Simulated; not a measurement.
Set up this calculation, as the native input.

- Task: relaxation of cell and atoms
- Functional: PBE
- Potentials or basis: built-in PAW
- Cutoff: 420 eV (not typed: the program's choice for these potentials)
- k mesh: 8 × 8 × 8
- Occupations: fermi-dirac, width 0.05 eV
- Spin: no spin polarisation
- Target pressure: 10 GPa
- Target pressure (GPa): 10

Crystal: TlB.

```
CELL_PARAMETERS angstrom
0.00000 2.91228 2.91228
2.91228 0.00000 2.91228
2.91228 2.91228 0.00000
ATOMIC_POSITIONS crystal
Tl 0.75000 0.75000 0.75000
B 0.00000 0.00000 0.00000
```

The cell was built by a generator and needn't be a form met in nature.

The input as run:

input.yaml

```yaml
crystal:
  lattice:
    - [0.0, 2.91228382, 2.91228382]
    - [2.91228382, 0.0, 2.91228382]
    - [2.91228382, 2.91228382, 0.0]
  atoms:
    - { symbol: Tl, position: [0.75, 0.75, 0.75] }
    - { symbol: B, position: [0.0, 0.0, 0.0] }
hamiltonian:
  xc: pbe
  pseudopotentials: { kind: paw }
kpoints:
  mp_grid: { grid: [8, 8, 8] }
scf:
  occupations: { method: fermi_dirac, width: 0.05 }
output:
  forces: true
  stress: true
  eigenvalues: true
relax:
  f_tol: 0.01
  max_steps: 40
  cell: { stress_tol: 0.05, p_target: 10.0 }
```

Potentials or basis: built-in PAW.

Command:

```bash
$ dft run input.yaml --threads 2 --pin off --max-ram 5632MiB --backend cpu --events-out ev --progress --plain --runs-dir out
```

It gave:

```
Relaxed volume                                         : 18.04 Å³/atom
Relaxed cell                                           : a = 3.709 Å, b = 3.709 Å, c = 3.709 Å, α = 60.00°, β = 60.00°, γ = 60.00°
Space group after relaxing (to 0.05 Å)                 : F-43m (No. 216)
Energy change on relaxing (the enthalpy is what falls) : -28.6 meV/atom
Ionic steps                                            : 8
Pressure after relaxing                                : 10.0 GPa
Band gap on the k mesh                                 : none (metal or under the smearing width)
```

Caveat: the volume moved by over 15 %; the plane-wave basis is chosen anew once the cell has moved, so the energies of steps on either side of that aren't comparable.

It took 7.2 s on 2 threads of Arm Neoverse V2, with other jobs on the host, peak memory 0.31 GiB.
